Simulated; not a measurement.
## Structure optimisation: potassium, fcc

Theory: DFT, PBEsol, plane waves (420 eV) with PAW, scalar-relativistic. (PAW data from PBE, frozen cores regenerated.)

k-point mesh 8×8×8, Fermi-Dirac smearing 0.1 eV, no spin polarisation. Cell and atoms relax.

Starting structure:

```xyz
1
Lattice="0.0000 3.2915 3.2915 3.2915 0.0000 3.2915 3.2915 3.2915 0.0000" Properties=species:S:1:pos:R:3 pbc="T T T"
K     0.0000    0.0000    0.0000
```

Problem. What cell does the relaxation end in?

Solution. Fm-3m with a = 6.583 Å; 71.32 Å³ per atom against 71.32 at the start (0.0 %).

Problem. How much energy does the relaxation gain?

Solution. 0.0 meV per atom.

Run time: the PBEsol relaxation behind this took 1.4 s of wall time on 2 threads (processor not recorded). The program was a development build.
